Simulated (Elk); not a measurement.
## A metal with nuclear charge 76.67 (Os–Ir)

In a virtual crystal each site holds one averaged atom with a fractional nuclear charge, a model of a random alloy or of doping without local disorder.

Elk 11.2.3 (with local patches), all-electron APW+lo, PBE, scalar-relativistic bands, R·Kmax = 7.5, lmax = 8, energies extrapolated to zero smearing, Fermi–Dirac smearing of 0.054 eV, spheres of 2.42 bohr, meshes bcc 17×17×17, fcc 17×17×17, hcp 16×16×9; all structures at 15.15 Å³/atom, hcp at c/a = 1.62. For eight real non-magnetic metals such differences agreed with a second LAPW code within 2 meV/atom on the same meshes, but the meshes themselves leave up to 10 meV/atom. N(EF) comes from the interpolated density of states. The volume was set, not relaxed.

Task: Which structure is lowest at this volume?

Result: fcc, 11 meV/atom below hcp:

```
structure  E − E(bcc, no spin) (meV/atom)  N(EF), interpolated DOS (states/eV/atom)
      bcc                             0.0                                      2.09
      fcc                          -709.7                                      0.92
      hcp                          -699.2                                      1.03
```

Run times: 3 timed runs behind this took 44 s to 1.9 min of wall time each, on one thread of Arm Neoverse N1. Launch command: `OMP_NUM_THREADS=1 elk`. The hosts were shared, so the times are rough.
